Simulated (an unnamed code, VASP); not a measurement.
# Cross-check of Ti4Se (Se/Ti(0001)) between VASP and the unnamed code, part 2 of 3

One calculation is typed for both programs; each brings its own data sets. How far apart do they land? Of the first pair: The structure shown is the start of the unnamed-code relaxation below; VASP solves that cell, so the two are compared at the walk's first step.

VASP 6.6.1 and the unnamed code.

So far: Set-up; the unnamed code: relaxation, PBE.

**3. VASP: single point, PBE, start cell, pair 1**

Level of this step: PBE, no spin polarisation; plane waves and PAW (Ti_sv, Se) (VASP).

The same cell, functional, mesh and smearing now go to VASP, with its own data sets.

Lines of VASP's logs that name or quote its potential files are left out.

Input file INCAR:

```
SYSTEM = Ti4Se
PREC = Accurate
ENCUT = 400
EDIFF = 1E-06
NELM = 120
ISMEAR = -1
SIGMA = 0.1
LREAL = .FALSE.
ALGO = Normal
GGA = PE
NBANDS = 33
LASPH = .TRUE.
LORBIT = 11
LWAVE = .FALSE.
LCHARG = .FALSE.
ISIF = 2
LDIPOL = .TRUE.
IDIPOL = 3
DIPOL = 0.5 0.5 0.501
LVHAR = .TRUE.
GGA_COMPAT = .FALSE.
NELMDL = -8
KPAR = 4
```

Input file POSCAR:

```
Ti4Se
1.0
    2.9500000000      0.0000000000      0.0000000000
    1.4750000000      2.5547749412      0.0000000000
    0.0000000000      0.0000000000     27.2486426609
Ti Se
4 1
Direct
    0.6666665976      0.6666668048      0.3302916814
    0.9999999310      0.0000001382      0.4162519264
    0.6666665976      0.6666668048      0.5047078554
    0.9999999310      0.0000001382      0.5842962234
    0.3333332643      0.3333334715      0.6697083311
```

Input file KPOINTS:

```
Automatic mesh
0
Gamma
12 12 1
0 0 0
```

Potentials, in the order of the species: Ti_sv and Se (PBE family, release 64).

The run is started by

```bash
$ mpirun -np 4 vasp_std
```

Numbers of over 12 decimals in the logs are rounded to 6 here.

The program printed:

```text
[banner, memory and clock lines left out]
running    4 mpi-ranks, on    1 nodes
 distrk:  each k-point on    1 cores,    4 groups
 distr:  one band on    1 cores,    1 groups

 POSCAR found type information on POSCAR TiSe
 POSCAR found :  2 types and       5 ions
 LDA part: xc-table for (Slater+PW92), standard interpolation
 POSCAR, INCAR and KPOINTS ok, starting setup
 FFT: planning ... GRIDC
 FFT: planning ... GRID_SOFT
 FFT: planning ... GRID
 WAVECAR not read
 entering main loop
       N       E                     dE             d eps       ncg     rms          rms(c)
DAV:   1     0.574726784279E+03    0.57473E+03   -0.26460E+04  1566   0.140E+03
DAV:   2     0.437741053293E+02   -0.53095E+03   -0.52338E+03  1384   0.463E+02
DAV:   3    -0.262885502235E+02   -0.70063E+02   -0.68873E+02  2071   0.146E+02
DAV:   4    -0.388556156676E+02   -0.12567E+02   -0.12492E+02  1924   0.521E+01
DAV:   5    -0.399485607612E+02   -0.10929E+01   -0.10919E+01  1940   0.142E+01
DAV:   6    -0.399791925652E+02   -0.30632E-01   -0.30609E-01  1948   0.282E+00
DAV:   7    -0.399800640188E+02   -0.87145E-03   -0.87096E-03  2004   0.397E-01
DAV:   8    -0.399800888401E+02   -0.24821E-04   -0.24797E-04  1828   0.679E-02    0.174E+01
DAV:   9    -0.712785056420E+02   -0.31298E+02   -0.33723E+02  2115   0.738E+01    0.415E+01
DAV:  10    -0.683679413999E+02    0.29106E+01   -0.77312E+02  1877   0.572E+01    0.351E+01
DAV:  11    -0.381066358180E+02    0.30261E+02   -0.31442E+02  1873   0.487E+01    0.180E+01
DAV:  12    -0.361845322289E+02    0.19221E+01   -0.78001E+01  1811   0.319E+01    0.103E+01
DAV:  13    -0.350793722679E+02    0.11052E+01   -0.14205E+01  1732   0.150E+01    0.524E+00
DAV:  14    -0.348434484962E+02    0.23592E+00   -0.22994E+00  1908   0.743E+00    0.460E+00
[...]
DAV:  27    -0.344030769117E+02   -0.37646E-04   -0.57638E-06  1169   0.158E-02    0.444E-03
DAV:  28    -0.344030974181E+02   -0.20506E-04   -0.35768E-06  1113   0.991E-03    0.365E-03
DAV:  29    -0.344031038712E+02   -0.64532E-05   -0.15189E-06   918   0.700E-03    0.141E-03
DAV:  30    -0.344031078257E+02   -0.39544E-05   -0.85293E-07   883   0.399E-03    0.101E-03
DAV:  31    -0.344031091497E+02   -0.13241E-05   -0.27233E-07   801   0.275E-03    0.114E-03
DAV:  32    -0.344031120759E+02   -0.29262E-05   -0.32099E-07   792   0.271E-03    0.713E-04
DAV:  33    -0.344031135523E+02   -0.14764E-05   -0.14140E-07   784   0.150E-03    0.706E-04
DAV:  34    -0.344031145322E+02   -0.97988E-06   -0.11535E-07   725   0.113E-03
   1 F= -.34403115E+02 E0= -.34290144E+02  d E =-.225940E+00
```

Hardware: 4 MPI ranks of Intel Xeon 6975P-C (Granite Rapids), shared host.

Parts of OUTCAR (step 3):

```text
ion  position               nearest neighbor table
   1  0.667  0.667  0.330-   2 2.90   2 2.90   2 2.90
   2  1.000  0.000  0.416-   1 2.90   1 2.90   1 2.90
   3  0.667  0.667  0.505-   4 2.76   4 2.76   4 2.76
   4  1.000  0.000  0.584-   3 2.76   3 2.76   3 2.76
   5  0.333  0.333  0.670-

  LATTYP: Found a hexagonal cell.
 ALAT       =     2.9500000000
 C/A-ratio  =     9.2368280205

 Subroutine GETGRP returns: Found  6 space group operations
 (whereof  6 operations were pure point group operations)

The static configuration has the point symmetry C_3v.

 Found     19 irreducible k-points:

   k-points           NKPTS =     19   k-points in BZ     NKDIM =     19   number of bands    NBANDS=     33

   dimension x,y,z NGX =    20 NGY =   20 NGZ =  180
   dimension x,y,z NGXF=    40 NGYF=   40 NGZF=  360

   ENCUT  =  400.0 eV  29.40 Ry    5.42 a.u.   4.81  4.81 44.44*2*pi/ulx,y,z

   NELECT =      54.0000    total number of electrons

 k-points in reciprocal lattice and weights: Automatic mesh
   0.00000000  0.00000000  0.00000000       0.007
   0.08333333 -0.00000000  0.00000000       0.042
   0.16666667  0.00000000  0.00000000       0.042
   0.25000000  0.00000000  0.00000000       0.042
   0.33333333  0.00000000  0.00000000       0.042
   0.41666667  0.00000000  0.00000000       0.042
   0.50000000  0.00000000  0.00000000       0.021
   0.16666667  0.08333333  0.00000000       0.042
   0.25000000  0.08333333  0.00000000       0.083
[...]
-0.41666667  0.25000000  0.00000000       0.083
  -0.33333333  0.33333333  0.00000000       0.014

 dipolmoment           0.000000      0.000000      0.000656 electrons x Angstroem

 average (electrostatic) potential at core
       1 -80.0084       2 -79.8283       3 -79.7576       4 -80.0308       5 -58.0626

 E-fermi :   0.9807

 k-point     1 :       0.0000    0.0000    0.0000
  band No.  band energies     occupation
    ...
     19      -4.3987      2.00000
     20      -3.3033      2.00000
     21      -2.0995      2.00000
     22      -1.4610      2.00000
     23       0.8497      1.57513
     24       1.2937      0.08376
     25       1.4198      0.02447
     26       1.4959      0.01151
     27       1.4959      0.01151
     28       1.6652      0.00213
    ...

 k-point     2 :       0.0833   -0.0000    0.0000
  band No.  band energies     occupation
    ...
     19      -4.2321      2.00000
     20      -3.1461      2.00000
     21      -1.9410      2.00000
     22      -1.3250      2.00000
     23       0.7846      1.75328
     24       1.0941      0.48691
     25       1.2916      0.08550
     26       1.3816      0.03567
     27       1.5284      0.00833
     28       1.5977      0.00417
    ...

 k-point     3 :       0.1667    0.0000    0.0000
  band No.  band energies     occupation
    ...
     22      -0.9718      2.00000
     23       0.4419      1.99090
     24       0.5066      1.98269
     25       0.7809      1.76115
     26       1.0470      0.68029
     27       1.2136      0.17746
     28       1.4330      0.02147
     29       1.7426      0.00098
     30       1.7941      0.00059
     31       1.8801      0.00025
    ...

  Total        0.2417302      0.2417302     -4.6526684      0.0000000      0.0000000      0.0000000
  in kB        1.8859140      1.8859140    -36.2988733      0.0000000      0.0000000      0.0000000
  external PRESSURE =     -10.8423484 kB  Pullay stress =       0.0000000 kB

  energy-cutoff  :      400.00
  volume of cell :      205.36
      direct lattice vectors                 reciprocal lattice vectors
     2.950000000  0.000000000  0.000000000     0.338983051 -0.195711956  0.000000000
     1.475000000  2.554774941  0.000000000     0.000000000  0.391423911  0.000000000
     0.000000000  0.000000000 27.248642661     0.000000000  0.000000000  0.036699076

 POSITION                                       TOTAL-FORCE (eV/Angst)
 -----------------------------------------------------------------------------------
      2.95000      1.70318      9.00000         0.000000      0.000000      0.599019
      2.95000      0.00000     11.34230        -0.000000      0.000000     -0.542173
      2.95000      1.70318     13.75260         0.000000     -0.000000     -0.388994
      2.95000      0.00000     15.92128        -0.000000     -0.000000      1.816635
      1.47500      0.85159     18.24864        -0.000000      0.000000     -1.484486
 -----------------------------------------------------------------------------------
    total drift:                               -0.000002     -0.002815     -0.001250

  FREE ENERGIE OF THE ION-ELECTRON SYSTEM (eV)
  ---------------------------------------------------
  free  energy   TOTEN  =       -34.4031145322 eV

  energy  without entropy=      -34.1771740457  energy(sigma->0) =      -34.29014429

 vacuum level on the upper side and lower side of the slab         5.402         5.387

 total charge
# of ion       s       p       d       tot
------------------------------------------
    1        2.245   6.063   1.871  10.179
    2        2.239   6.116   1.858  10.213
    3        2.249   6.133   1.876  10.257
    4        2.223   6.116   1.894  10.233
    5        1.514   2.160   0.050   3.724
--------------------------------------------------
tot         10.469  26.587   7.549  44.605

[... 3 further parts left out ...]
```

**4. Side by side**

Known differences besides the potentials themselves: the data sets hold 64 valence electrons in the unnamed code (on its default PAW (the set named soft_2) files) and 54 in VASP; the cutoff is 420 eV in the unnamed code and 400 eV in VASP. Total energies have different zeros and are not compared.

Forces (eV/Å; atoms numbered as in POSCAR):

```
atom       unnamed x, y, z          VASP x, y, z
 Ti1   0.000, 0.000, 0.592   0.000, 0.000, 0.599
 Ti2  0.000, 0.000, -0.544  0.000, 0.000, -0.542
 Ti3  0.000, 0.000, -0.377  0.000, 0.000, -0.389
 Ti4   0.000, 0.000, 1.819   0.000, 0.000, 1.817
 Se5  0.000, 0.000, -1.490  0.000, 0.000, -1.484
```

The forces differ by 4.0 meV/Å r.m.s., which is 0.6 % of the r.m.s. force of 0.648 eV/Å (both taken over all components). Where the cell holds vacuum, a pressure given here is an average over it and none of the material.

**5. The unnamed code: relaxation, PBE**

This run makes the geometry at which the two programs are then compared.

The structure compared here is the end of the unnamed-code relaxation.

This is the run of step 2 again, met here at its other cell.

**6. VASP: single point, PBE, relaxed atoms in a fixed cell, pair 2**

The same cell, functional, mesh and smearing now go to VASP, with its own data sets.

INCAR: that of step 3 with these lines changed.

```diff
@@ -18,3 +18,3 @@
 IDIPOL = 3
-DIPOL = 0.5 0.5 0.501
+DIPOL = 0.5 0.5 0.5
 LVHAR = .TRUE.
```

Input file POSCAR:

```
Ti4Se
1.0
    2.9500000000      0.0000000000      0.0000000000
    1.4750000000      2.5547749412      0.0000000000
    0.0000000000      0.0000000000     27.2486426609
Ti Se
4 1
Direct
    0.6666666666      0.6666666666      0.3302916814
    1.0000000000      1.0000000000      0.4162519264
    0.6666666666      0.6666666666      0.5036155862
    1.0000000000      1.0000000000      0.5862268896
    0.3333333333      0.3333333333      0.6579662492
```

KPOINTS is that of step 3.

The run is started by

```bash
$ mpirun -np 4 vasp_std
```

The program printed:

```text
[... set-up lines as in an earlier step ...]
 entering main loop
       N       E                     dE             d eps       ncg     rms          rms(c)
DAV:   1     0.579409514167E+03    0.57941E+03   -0.26508E+04  1558   0.140E+03
DAV:   2     0.443681083657E+02   -0.53504E+03   -0.52770E+03  1377   0.465E+02
DAV:   3    -0.265961074951E+02   -0.70964E+02   -0.69815E+02  2070   0.147E+02
DAV:   4    -0.391243394366E+02   -0.12528E+02   -0.12444E+02  1892   0.524E+01
[...]
DAV:  33    -0.347646167049E+02   -0.29185E-05   -0.28280E-07   758   0.237E-03    0.641E-04
DAV:  34    -0.347646180759E+02   -0.13709E-05   -0.12782E-07   750   0.123E-03    0.653E-04
DAV:  35    -0.347646190012E+02   -0.92534E-06   -0.96472E-08   718   0.123E-03
   1 F= -.34764619E+02 E0= -.34654911E+02  d E =-.219415E+00
```

Parts of OUTCAR (step 6):

```text
  Total        1.9152533      1.9152533     -1.7278481     -0.0000000      0.0000000     -0.0000000
  in kB       14.9422936     14.9422936    -13.4802083     -0.0000000      0.0000000     -0.0000000
  external PRESSURE =       5.4681263 kB  Pullay stress =       0.0000000 kB

 POSITION                                       TOTAL-FORCE (eV/Angst)
 -----------------------------------------------------------------------------------
      2.95000      1.70318      9.00000         0.000000     -0.000000      0.590345
      0.00000      0.00000     11.34230        -0.000000      0.000000     -0.582617
      2.95000      1.70318     13.72284        -0.000000      0.000000     -0.011968
      0.00000      0.00000     15.97389        -0.000000      0.000000     -0.013098
      1.47500      0.85159     17.92869         0.000000      0.000000      0.017338
 -----------------------------------------------------------------------------------
    total drift:                                0.000000      0.000000      0.000392

  FREE ENERGIE OF THE ION-ELECTRON SYSTEM (eV)
  ---------------------------------------------------
  free  energy   TOTEN  =       -34.7646190012 eV

  energy  without entropy=      -34.5452038217  energy(sigma->0) =      -34.65491141

[... 2 parts as in an earlier step ...]

[... 1 further part left out ...]
[key lines of the parts left out:]
E-fermi :   0.8039
```

**7. Differences**

What differs besides the data sets and the points named for the pairs above, as far as they apply: the data sets hold 64 valence electrons in the unnamed code (on its default PAW (the set named soft_2) files) and 54 in VASP. Total energies have different zeros and are not compared.

Both answers:

```
                                   quantity  unnamed  VASP  difference
 work function, lower of the two faces (eV)    4.42  4.41        0.00
work function, higher of the two faces (eV)    4.77  4.77        0.00
```

Forces (eV/Å; atoms numbered as in POSCAR):

```
atom       unnamed x, y, z          VASP x, y, z
 Ti1   0.000, 0.000, 0.583   0.000, 0.000, 0.590
 Ti2  0.000, 0.000, -0.584  0.000, 0.000, -0.583
 Ti3  0.000, 0.000, -0.008  0.000, 0.000, -0.012
 Ti4   0.000, 0.000, 0.012  0.000, 0.000, -0.013
 Se5  0.000, 0.000, -0.004   0.000, 0.000, 0.017
```

The forces differ by 8.8 meV/Å r.m.s., which is 4.1 % of the r.m.s. force of 0.214 eV/Å (both taken over all components). Where the cell holds vacuum, a pressure given here is an average over it and none of the material.

**8. The unnamed code: relaxation, PBE**

This run makes the geometry at which the two programs are then compared. This pair takes another composition, Ti16Se, with 17 atoms.

The structure compared here is the end of the unnamed-code relaxation.

Input file input.yaml:

```yaml
crystal:
  lattice:
    - [5.9, 0.0, 0.0]
    - [2.95, 5.1095498824, 0.0]
    - [0.0, 0.0, 27.2486426609]
  atoms:
    - { symbol: Ti, position: [0.3333333333, 0.3333333333, 0.3302916814] }
    - { symbol: Ti, position: [0.0, 0.0, 0.4162519264] }
    - { symbol: Ti, position: [0.3333333333, 0.3333333333, 0.5047078509] }
    - { symbol: Ti, position: [0.0, 0.0, 0.5842962151] }
    - { symbol: Ti, position: [0.3333333333, 0.8333333333, 0.3302916814] }
    - { symbol: Ti, position: [0.0, 0.5, 0.4162519264] }
    - { symbol: Ti, position: [0.3333333333, 0.8333333333, 0.5047078509] }
    - { symbol: Ti, position: [0.0, 0.5, 0.5842962151] }
    - { symbol: Ti, position: [0.8333333333, 0.3333333333, 0.3302916814] }
    - { symbol: Ti, position: [0.5, 0.0, 0.4162519264] }
    - { symbol: Ti, position: [0.8333333333, 0.3333333333, 0.5047078509] }
    - { symbol: Ti, position: [0.5, 0.0, 0.5842962151] }
    - { symbol: Ti, position: [0.8333333333, 0.8333333333, 0.3302916814] }
    - { symbol: Ti, position: [0.5, 0.5, 0.4162519264] }
    - { symbol: Ti, position: [0.8333333333, 0.8333333333, 0.5047078509] }
    - { symbol: Ti, position: [0.5, 0.5, 0.5842962151] }
    - { symbol: Se, position: [0.1666666667, 0.1666666667, 0.6697083186] }
kpoints:
  mp_grid: { grid: [6, 6, 1] }
hamiltonian:
  xc: pbe
scf:
  occupations: { method: fermi_dirac, width: 0.1 }
  convergence: { dr2_threshold: 1.0e-08 }
efield:
  axis: 3
  dipole_correction: true
  ramp_position: 0.97
  ramp_width: 0.06
relax:
  f_tol: 0.02
  max_steps: 60
  constraints: [{ sites: [0, 1, 4, 5, 8, 9, 12, 13] }]
output:
  dos: { projected: true, e_range: [-8, 4] }
  write_potential: true
  write_density: true
  volumetric_format: npy
  elf: true
```

The run is started by

```bash
$ dft run input.yaml --threads 4 --pin off --max-ram 6144MiB --backend cpu --events-out ev --progress --plain --runs-dir out
```

The program printed:

```text
[...]
Crystal: 17 atoms, lattice volume = 821.447 Å³
Basis set: ecut = 420 eV, 15979 PW (Γ), exchange–correlation on 80×80×384 points (8 copies of the dense FFT grid, shifted against one another)
Bands: 125, of which v1, the nominal top of the filled ones, is band 104 counted from 1 (103 counted from 0)
Symmetry: 6 space group operations
[...]
- { symbol: Ti, position: [0.334369, 0.831262, 0.504997] }
    - { symbol: Ti, position: [-0.00606553, 0.512131, 0.584518] }
[...]
- { symbol: Ti, position: [0.833333, 0.833333, 0.330292] }
    - { symbol: Ti, position: [0.5, 0.500000, 0.416252] }
    - { symbol: Ti, position: [0.833333, 0.833333, 0.501783] }
    - { symbol: Ti, position: [0.5, 0.500000, 0.586318] }
    - { symbol: Se, position: [0.166667, 0.166667, 0.652584] }
[key lines of the parts left out:]
SCF converged after 7 iterations
Free energy (F): -45459.815264 eV
Fermi energy:    1.997194 eV
Dipole field:    D = -0.010846 V/Å  (p = -0.049237 e·Å, saw-weighted, corrected)
Work function:   Φ+ = 4.7087 eV   Φ− = 4.4132 eV
```

It took 5 min on 4 threads of AMD EPYC 7571, shared host; peak memory 2.6 GiB.

[end of part 2 of 3]

[Lines on the potential files, build, host, timing and source positions are cut from VASP's logs without a mark.]

[Logs are printed without paths, hosts, clocks, repeated set-up lines and the standing remarks that a program may print on its own settings, such as how far it seeks lower states.]

[Hosts, paths, dates, database ids (printed as entryN), source tags and the programs' standing remarks are cut or masked in the printed files.]

[VASP runs that did not converge can be left out without a line of their own.]
